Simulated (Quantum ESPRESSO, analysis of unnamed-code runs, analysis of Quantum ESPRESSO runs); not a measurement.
# S on a Se site in ZnSe: local vibrational mode against experiment (Quantum ESPRESSO)

How near does this set-up come to the measured local vibrational mode? Subject: S on a Se site in ZnSe. Set-up: LDA, GBRV 1.5 LDA, 32-site cell, LDA lattice, k: 2x2x2 shifted. The model is a cell of 32 host atoms with 1 Se taken out and 1 S put in. The frequencies come from force constants among the defect atom and its neighbours, with the masses of the isotopes named. A local or semilocal functional is the cheapest first rung.

Measured beforehand: Threefold local mode of S: 297 cm⁻¹, by Infrared reflectivity with Kramers-Kronig analysis (ZnSe with ~1% S) (“Optical Studies of Lattice Vibration in II-VI Semiconducting Compounds”, 1968, M. Balkanski). The calculation is set beside it at the end.

Main program and level: Quantum ESPRESSO 7.5; Quantum ESPRESSO plane-wave DFT, LDA, GBRV 1.5 LDA potentials; relaxation of all atoms of a defect supercell.

## 1. Set-up

The cell holds 32 atoms: 16 Zn, 15 Se and 1 S. Cell: a = 9.636 Å, b = 9.636 Å, c = 9.636 Å, α = 109.5°, β = 109.5°, γ = 109.5°. It derives from ZnSe (space group F-43m). Nearest the centre at fractional (0.500, 0.750, 0.500): S28 at 0.00 Å, Zn7 at 2.41 Å, Zn12 at 2.41 Å, Zn16 at 2.41 Å, Zn9 at 2.41 Å, Se19 at 3.93 Å, Se25 at 3.93 Å, Se21 at 3.93 Å.

The host's primitive cell comes from a first run (Quantum ESPRESSO plane-wave DFT, LDA, GBRV 1.5 LDA potentials; relaxation of cell and atoms of a defect-free cell): vectors of 3.934, 3.934 and 3.934 Å. That is 21.52 Å³ an atom, 5.4 % under the diffraction cell's volume. The supercell is built on it.

## 2. Relaxation, charge 0

Every later number rests on the structure around the defect, so the atoms are relaxed at the host's lattice first.

File pw.in:

```
&CONTROL
  calculation = 'relax'
  prefix = 'pwscf'
  outdir = './tmp'
  pseudo_dir = './pseudo'
  tprnfor = .true.
  disk_io = 'low'
  nstep = 70
  forc_conv_thr = 0.00039
  etot_conv_thr = 0.0001
/
&SYSTEM
  ibrav = 0
  nat = 32
  ntyp = 3
  ecutwfc = 45
  ecutrho = 360
  nbnd = 212
  occupations = 'smearing'
  smearing = 'fd'
  degauss = 0.00073499
/
&ELECTRONS
  conv_thr = 3d-08
  electron_maxstep = 100
  mixing_beta = 0.5
/
&IONS
  ion_dynamics = 'bfgs'
/
ATOMIC_SPECIES
Zn    65.3800 zn_lda_v1.uspp.F.UPF
Se    78.9710 se_lda_v1.uspp.F.UPF
S     32.0600 s_lda_v1.4.uspp.F.UPF
CELL_PARAMETERS angstrom
  -5.5632199629    5.5632199629   -5.5632199629
   5.5632199629    5.5632199629    5.5632199629
   5.5632199629   -5.5632199629   -5.5632199629
ATOMIC_POSITIONS crystal
Zn     0.0000000000    0.0000000000    0.0000000000
Zn     0.0000000000    0.2500000000    0.7500000000
Zn     0.0000000000    0.5000000000    0.5000000000
Zn     0.0000000000    0.7500000000    0.2500000000
Zn     0.2500000000    0.0000000000    0.7500000000
Zn     0.2500000000    0.2500000000    0.5000000000
Zn     0.2500000000    0.5000000000    0.2500000000
Zn     0.2500000000    0.7500000000    0.0000000000
Zn     0.5000000000    0.0000000000    0.5000000000
Zn     0.5000000000    0.2500000000    0.2500000000
Zn     0.5000000000    0.5000000000    0.0000000000
Zn     0.5000000000    0.7500000000    0.7500000000
Zn     0.7500000000    0.0000000000    0.2500000000
Zn     0.7500000000    0.2500000000    0.0000000000
Zn     0.7500000000    0.5000000000    0.7500000000
Zn     0.7500000000    0.7500000000    0.5000000000
Se     0.0000000000    0.0000000000    0.7500000000
Se     0.0000000000    0.2500000000    0.5000000000
Se     0.0000000000    0.5000000000    0.2500000000
Se     0.0000000000    0.7500000000    0.0000000000
Se     0.2500000000    0.0000000000    0.5000000000
Se     0.2500000000    0.2500000000    0.2500000000
Se     0.2500000000    0.5000000000    0.0000000000
Se     0.2500000000    0.7500000000    0.7500000000
Se     0.5000000000    0.0000000000    0.2500000000
Se     0.5000000000    0.2500000000    0.0000000000
Se     0.5000000000    0.5000000000    0.7500000000
S      0.5000000000    0.7500000000    0.5000000000
Se     0.7500000000    0.0000000000    0.0000000000
Se     0.7500000000    0.2500000000    0.7500000000
Se     0.7500000000    0.5000000000    0.5000000000
Se     0.7500000000    0.7500000000    0.2500000000
K_POINTS automatic
2 2 2 1 1 1
```

Run with:

```sh
> OMP_NUM_THREADS=1 mpirun -n 4 pw.x -nk 2 -in pw.in > pw.out
```

Output:

```text
This program is part of the open-source Quantum ESPRESSO suite
     for quantum simulation of materials; please cite
         "P. Giannozzi et al., J. Phys.:Condens. Matter 21 395502 (2009);
         "P. Giannozzi et al., J. Phys.:Condens. Matter 29 465901 (2017);
         "P. Giannozzi et al., J. Chem. Phys. 152 154105 (2020);
          URL
     in publications or presentations arising from this work. More details at

     Message from routine setup:
     using ibrav=0 with symmetry is DISCOURAGED, use correct ibrav instead

     K-points division:     npool     =       2
     Subspace diagonalization in iterative solution of the eigenvalue problem:
     a serial algorithm will be used

     --------------------
     sticks:   dense  smooth     PW     G-vecs:    dense   smooth      PW
     Min        4471    2233    605               267957    94752   13257
     Max        4472    2234    606               267958    94753   13258
     Sum        8943    4467   1211               535915   189505   26515

     Using Slab Decomposition

     bravais-lattice index     =            0
     lattice parameter (alat)  =      18.2090  a.u.
     unit-cell volume          =    4647.6700 (a.u.)^3
     number of atoms/cell      =           32
     number of atomic types    =            3
     number of electrons       =       416.00
     number of Kohn-Sham states=          212
     kinetic-energy cutoff     =      45.0000  Ry
     charge density cutoff     =     360.0000  Ry
     scf convergence threshold =      3.0E-08
     mixing beta               =       0.5000
     number of iterations used =            8  plain     mixing
     energy convergence thresh.=      1.0E-04
     force convergence thresh. =      3.9E-04
     Exchange-correlation=  SLA  PZ   NOGX NOGC
                           (   1   1   0   0   0   0   0)
     nstep                     =           70

     celldm(1)=  18.208984  celldm(2)=   0.000000  celldm(3)=   0.000000
     celldm(4)=   0.000000  celldm(5)=   0.000000  celldm(6)=   0.000000

     crystal axes: (cart. coord. in units of alat)
               a(1) = (  -0.577350   0.577350  -0.577350 )
               a(2) = (   0.577350   0.577350   0.577350 )
               a(3) = (   0.577350  -0.577350  -0.577350 )

     reciprocal axes: (cart. coord. in units 2 pi/alat)
               b(1) = (  0.000000  0.866025 -0.866025 )
               b(2) = (  0.866025  0.866025 -0.000000 )
               b(3) = (  0.866025  0.000000 -0.866025 )

     PseudoPot. # 1 for Zn read from file:
     zn_lda_v1.uspp.F.UPF
     Pseudo is Ultrasoft, Zval = 20.0
     Generated by new atomic code, or converted to UPF format
     Using radial grid of  943 points,  6 beta functions with:
                l(1) =   0
                l(2) =   0
                l(3) =   1
                l(4) =   1
                l(5) =   2
                l(6) =   2
     Q(r) pseudized with  8 coefficients,  rinner =    1.100   1.100   1.100
                                                       1.100   1.100

     PseudoPot. # 2 for Se read from file:
     se_lda_v1.uspp.F.UPF
     Pseudo is Ultrasoft + core correction, Zval =  6.0
     Generated by new atomic code, or converted to UPF format
     Using radial grid of  877 points,  6 beta functions with:
                l(1) =   0
                l(2) =   0
                l(3) =   1
                l(4) =   1
                l(5) =   2
                l(6) =   2
     Q(r) pseudized with  8 coefficients,  rinner =    1.300   1.300   1.300
                                                       1.300   1.300

     PseudoPot. # 3 for S  read from file:
     s_lda_v1.4.uspp.F.UPF
     Pseudo is Ultrasoft + core correction, Zval =  6.0
     Generated by new atomic code, or converted to UPF format
     Using radial grid of  907 points,  6 beta functions with:
                l(1) =   0
                l(2) =   0
                l(3) =   1
                l(4) =   1
                l(5) =   2
                l(6) =   2
     Q(r) pseudized with  8 coefficients,  rinner =    1.300   1.300   1.300
                                                       1.300   1.300

     atomic species   valence    mass     pseudopotential
     Zn               20.00    65.38000     Zn( 1.00)
     Se                6.00    78.97100     Se( 1.00)
     S                 6.00    32.06000     S ( 1.00)

     24 Sym. Ops. (no inversion) found (22 have fractional translation)

   Cartesian axes

     site n.     atom                  positions (alat units)
         1        Zn     tau(   1) = (   0.0000000   0.0000000   0.0000000  )
         2        Zn     tau(   2) = (   0.5773503  -0.2886751  -0.2886751  )
         3        Zn     tau(   3) = (   0.5773503   0.0000000   0.0000000  )
         4        Zn     tau(   4) = (   0.5773503   0.2886751   0.2886751  )
         5        Zn     tau(   5) = (   0.2886751  -0.2886751  -0.5773503  )
         6        Zn     tau(   6) = (   0.2886751   0.0000000  -0.2886751  )
         7        Zn     tau(   7) = (   0.2886751   0.2886751   0.0000000  )
         8        Zn     tau(   8) = (   0.2886751   0.5773503   0.2886751  )
         9        Zn     tau(   9) = (   0.0000000   0.0000000  -0.5773503  )
        10        Zn     tau(  10) = (   0.0000000   0.2886751  -0.2886751  )
        11        Zn     tau(  11) = (   0.0000000   0.5773503   0.0000000  )
        12        Zn     tau(  12) = (   0.5773503   0.2886751  -0.2886751  )
        13        Zn     tau(  13) = (  -0.2886751   0.2886751  -0.5773503  )
        14        Zn     tau(  14) = (  -0.2886751   0.5773503  -0.2886751  )
        15        Zn     tau(  15) = (   0.2886751   0.2886751  -0.5773503  )
        16        Zn     tau(  16) = (   0.2886751   0.5773503  -0.2886751  )
        17        Se     tau(  17) = (   0.4330127  -0.4330127  -0.4330127  )
        18        Se     tau(  18) = (   0.4330127  -0.1443376  -0.1443376  )
        19        Se     tau(  19) = (   0.4330127   0.1443376   0.1443376  )
        20        Se     tau(  20) = (   0.4330127   0.4330127   0.4330127  )
        21        Se     tau(  21) = (   0.1443376  -0.1443376  -0.4330127  )
        22        Se     tau(  22) = (   0.1443376   0.1443376  -0.1443376  )
        23        Se     tau(  23) = (   0.1443376   0.4330127   0.1443376  )
        24        Se     tau(  24) = (   0.7216878   0.1443376  -0.1443376  )
        25        Se     tau(  25) = (  -0.1443376   0.1443376  -0.4330127  )
        26        Se     tau(  26) = (  -0.1443376   0.4330127  -0.1443376  )
[...]
estimated scf accuracy    <       0.00000005 Ry

     iteration #  5     ecut=    45.00 Ry     beta= 0.50
     Davidson diagonalization with overlap
     ethr =  1.25E-11,  avg # of iterations =  5.0

     total energy              =   -8053.34290183 Ry
     estimated scf accuracy    <          5.6E-09 Ry

     iteration #  6     ecut=    45.00 Ry     beta= 0.50
     Davidson diagonalization with overlap
     ethr =  1.35E-12,  avg # of iterations =  5.0

     End of self-consistent calculation

          k = 0.4330 0.4330-0.4330 ( 23608 PWs)   bands (ev):

  -117.8937-117.8937-117.8937-117.8937-117.8549-117.8549-117.8549-117.8549
  -117.8549-117.8549-117.8549-117.8549-117.8549-117.8549-117.8549-117.8549
[...]
9.3586   9.4263   9.4263   9.4263

          k = 0.0000 0.4330 0.0000 ( 23690 PWs)   bands (ev):

  -117.8937-117.8937-117.8937-117.8937-117.8549-117.8549-117.8549-117.8549
  -117.8549-117.8549-117.8549-117.8549-117.8549-117.8549-117.8549-117.8549
[...]
9.4528   9.6863   9.9967  10.0729

     the Fermi energy is     8.1703 ev

!    total energy              =   -8053.34290183 Ry
     estimated scf accuracy    <          2.6E-10 Ry
     smearing contrib. (-TS)   =       0.00000000 Ry
     internal energy E=F+TS    =   -8053.34290183 Ry

     The total energy is F=E-TS. E is the sum of the following terms:
     one-electron contribution =   -7418.84456324 Ry
     hartree contribution      =    3812.65401075 Ry
     xc contribution           =   -1113.41633316 Ry
     ewald contribution        =   -3333.73601618 Ry

     convergence has been achieved in   6 iterations

     Forces acting on atoms (cartesian axes, Ry/au):

[...]
Total force =     0.005396     Total SCF correction =     0.000094
     Energy error            =      1.0E-04 Ry
     Gradient error          =      7.1E-04 Ry/Bohr

     number of scf cycles    =   8
     number of bfgs steps    =   7

     energy             old  =   -8053.3427992093 Ry
     energy             new  =   -8053.3429018275 Ry

     CASE: energy            _new < energy            _old

     new trust radius        =       0.0063082425 bohr
     new conv_thr            =       0.0000000003 Ry

ATOMIC_POSITIONS (crystal)
[...]
NEW-OLD atomic charge density approx. for the potential

     Self-consistent Calculation

     iteration #  1     ecut=    45.00 Ry     beta= 0.50
     Davidson diagonalization with overlap
     ethr =  1.00E-06,  avg # of iterations =  4.0

     Threshold (ethr) on eigenvalues was too large:
     Diagonalizing with lowered threshold

     Davidson diagonalization with overlap
     ethr =  3.60E-09,  avg # of iterations =  7.5

     total energy              =   -8053.34296776 Ry
     estimated scf accuracy    <       0.00002242 Ry

     iteration #  2     ecut=    45.00 Ry     beta= 0.50
     Davidson diagonalization with overlap
     ethr =  5.39E-09,  avg # of iterations =  3.0

     total energy              =   -8053.34297266 Ry
     estimated scf accuracy    <       0.00000770 Ry

     iteration #  3     ecut=    45.00 Ry     beta= 0.50
     Davidson diagonalization with overlap
     ethr =  1.85E-09,  avg # of iterations =  3.0

     total energy              =   -8053.34297320 Ry
     estimated scf accuracy    <       0.00000069 Ry

     iteration #  4     ecut=    45.00 Ry     beta= 0.50
     Davidson diagonalization with overlap
     ethr =  1.66E-10,  avg # of iterations =  3.5

     total energy              =   -8053.34297328 Ry
     estimated scf accuracy    <       0.00000012 Ry

     iteration #  5     ecut=    45.00 Ry     beta= 0.50
     Davidson diagonalization with overlap
     ethr =  2.97E-11,  avg # of iterations =  5.0

     total energy              =   -8053.34297330 Ry
     estimated scf accuracy    <       0.00000001 Ry

     iteration #  6     ecut=    45.00 Ry     beta= 0.50
     Davidson diagonalization with overlap
     ethr =  3.07E-12,  avg # of iterations =  5.5

     total energy              =   -8053.34297330 Ry
     estimated scf accuracy    <          6.4E-10 Ry

     iteration #  7     ecut=    45.00 Ry     beta= 0.50
     Davidson diagonalization with overlap
     ethr =  1.54E-13,  avg # of iterations =  6.0

     End of self-consistent calculation

          k = 0.4330 0.4330-0.4330 ( 23608 PWs)   bands (ev):

  -117.8954-117.8954-117.8954-117.8954-117.8541-117.8541-117.8541-117.8541
  -117.8541-117.8541-117.8541-117.8541-117.8541-117.8541-117.8541-117.8541
[...]
9.3615   9.4258   9.4258   9.4258

          k = 0.0000 0.4330 0.0000 ( 23690 PWs)   bands (ev):

  -117.8954-117.8954-117.8954-117.8954-117.8541-117.8541-117.8541-117.8541
  -117.8541-117.8541-117.8541-117.8541-117.8541-117.8541-117.8541-117.8541
[...]
0.3165   0.3216   0.3280   0.3280   0.3295   0.3412   0.3554   0.3554
     0.3588   0.3625   0.5089   0.5093   0.5093   0.5132   0.5594   0.5635
     1.6060   1.6060   1.6078   1.6706   1.6944   1.6944   1.7962   1.8281
     1.8281   1.8423   2.3349   3.0990   3.1220   3.1220   3.1392   3.4208
     3.4208   3.4253   3.4784   3.9871   3.9920   3.9920   4.0436   4.5613
     4.5613   4.6886   4.7344   4.7344   4.8104   4.8189   4.8189   4.8264
     4.8460   4.8606   4.9026   4.9026   4.9345   5.3145   5.6357   5.6569
     5.6569   5.7045   5.7489   5.7489   5.7684   5.7941   6.2427   6.2427
     9.4534   9.6857   9.9995  10.0717

     the Fermi energy is     8.1691 ev

!    total energy              =   -8053.34297330 Ry
     estimated scf accuracy    <          7.5E-11 Ry
     smearing contrib. (-TS)   =       0.00000000 Ry
     internal energy E=F+TS    =   -8053.34297330 Ry

     The total energy is F=E-TS. E is the sum of the following terms:
     one-electron contribution =   -7418.78045795 Ry
     hartree contribution      =    3812.62411691 Ry
     xc contribution           =   -1113.41608753 Ry
     ewald contribution        =   -3333.77054474 Ry

     convergence has been achieved in   7 iterations

     Forces acting on atoms (cartesian axes, Ry/au):

[...]
atom   25 type  2   force =    -0.00017567    0.00008219    0.00008219
     atom   26 type  2   force =     0.00000000    0.00000000   -0.00000000
     atom   27 type  2   force =    -0.00017567   -0.00008219   -0.00008219
     atom   28 type  3   force =    -0.00000000   -0.00000000    0.00000000
     atom   29 type  2   force =     0.00008219    0.00017567   -0.00008219
     atom   30 type  2   force =     0.00008219    0.00008219   -0.00017567
     atom   31 type  2   force =    -0.00008219   -0.00017567   -0.00008219
     atom   32 type  2   force =    -0.00008219    0.00008219    0.00017567

     Total force =     0.001680     Total SCF correction =     0.000053
     Energy error            =      7.1E-05 Ry
     Gradient error          =      3.0E-04 Ry/Bohr

     bfgs converged in   9 scf cycles and   8 bfgs steps
     (criteria: energy <  1.0E-04 Ry, force <  3.9E-04 Ry/Bohr)

     End of BFGS Geometry Optimization

     Final energy             =   -8053.3429733035 Ry

     File ./tmp/pwscf.bfgs deleted, as requested
Begin final coordinates

ATOMIC_POSITIONS (crystal)
[...]
Se               0.5000000000       -0.0008386564        0.2517812841
Se               0.5000000000        0.2500000000        0.0000000000
Se               0.5000000000        0.5017812841        0.7491613436
S                0.5000000000        0.7500000000        0.5000000000
Se               0.7482187159       -0.0017812841       -0.0026199405
Se               0.7482187159        0.2473800595        0.7482187159
Se               0.7491613436        0.5017812841        0.5000000000
Se               0.7491613436        0.7500000000        0.2517812841
End final coordinates

=------------------------------------------------------------------------------=
   JOB DONE.
=------------------------------------------------------------------------------=
```

It took 22 min on 4 MPI ranks of Arm Neoverse V1, shared host; peak memory 3.1 GiB.

Relaxation path:

| step | energy less that of the first step (eV) |
| --- | --- |
| 0 | 0.0000 |
| 1 | -0.0263 |
| 2 | -0.0514 |
| 3 | -0.0809 |
| 4 | -0.1061 |
| 5 | -0.1108 |
| 6 | -0.1122 |
| 7 | -0.1136 |
| 8 | -0.1146 |

The atoms that moved most (Å):

| atom | dx | dy | dz | length |
| --- | --- | --- | --- | --- |
| Zn9 | -0.052 | -0.052 | -0.052 | 0.090 |
| Zn7 | 0.052 | 0.052 | -0.052 | 0.090 |
| Zn12 | -0.052 | 0.052 | 0.052 | 0.090 |
| Zn16 | 0.052 | -0.052 | 0.052 | 0.090 |
| Se22 | 0.015 | 0.015 | 0.005 | 0.021 |
| Se31 | 0.015 | 0.005 | 0.015 | 0.021 |
| Se27 | 0.005 | 0.015 | 0.015 | 0.021 |
| Se19 | -0.005 | 0.015 | -0.015 | 0.021 |

Final coordinates:

```xyz
32
Lattice="-5.5632 5.5632 -5.5632 5.5632 5.5632 5.5632 5.5632 -5.5632 -5.5632" Properties=species:S:1:pos:R:3 pbc="T T T"
Zn    0.0056    0.0056    0.0026
Zn    5.5688   -2.7842   -2.7872
Zn    5.5688    0.0026    0.0056
Zn    5.5688    2.7760    2.7790
Zn    2.7790   -2.7872   -5.5576
Zn    2.7760    0.0026   -2.7872
Zn    2.8335    2.8335   -0.0519
Zn    2.7760    5.5688    2.7790
Zn   -0.0519   -0.0519   -5.6151
Zn    0.0026    2.7760   -2.7872
Zn    0.0026    5.5688    0.0056
Zn    5.5113    2.8335   -2.7297
Zn   -2.7872    2.7790   -5.5576
Zn   -2.7842    5.5688   -2.7872
Zn    2.7760    2.7760   -5.5606
Zn    2.8335    5.5113   -2.7297
Se    4.1672   -4.1870   -4.1578
Se    4.1724   -1.3908   -1.3908
Se    4.1672    1.4054    1.3762
Se    4.1724    4.1724    4.1724
Se    1.3762   -1.3856   -4.1870
Se    1.4054    1.4054   -1.3856
Se    1.4054    4.1672    1.3762
Se    6.9394    1.4054   -1.3960
Se   -1.3856    1.3762   -4.1870
Se   -1.3908    4.1724   -1.3908
Se    4.1777    1.4054   -4.1578
S     4.1724    4.1724   -1.3908
Se   -4.1870    4.1672   -4.1578
Se    1.3762    1.3762   -6.9488
Se    1.4054    4.1777   -4.1578
Se    1.4054    6.9394   -1.3960
```

Neighbours of S28 at the end:

| atom | distance (Å) |
| --- | --- |
| Zn7 | 2.319 |
| Zn12 | 2.319 |
| Zn16 | 2.319 |
| Zn9 | 2.319 |
| Se19 | 3.913 |
| Se22 | 3.913 |
| Se21 | 3.913 |
| Se17 | 3.913 |
| Se25 | 3.913 |
| Se27 | 3.913 |
| Se23 | 3.913 |
| Se30 | 3.913 |
| Se29 | 3.913 |
| Se31 | 3.913 |
| Se24 | 3.913 |
| Se32 | 3.913 |

First to last step the energy falls by 0.115 eV; the largest move, 0.09 Å, is that of Zn9 and 3 other atoms alike.

[end of part 1 of 2]

[Logs are printed without paths, hosts, clocks, repeated set-up lines and the standing remarks that a program may print on its own settings, such as how far it seeks lower states.]

[Hosts, paths, dates, database ids (printed as entryN), source tags and the programs' standing remarks are cut or masked in the printed files.]

[For some hosts the program warned that the k-mesh of the response run may be too coarse for force constants and the static dielectric constant; such warnings are not shown here.]
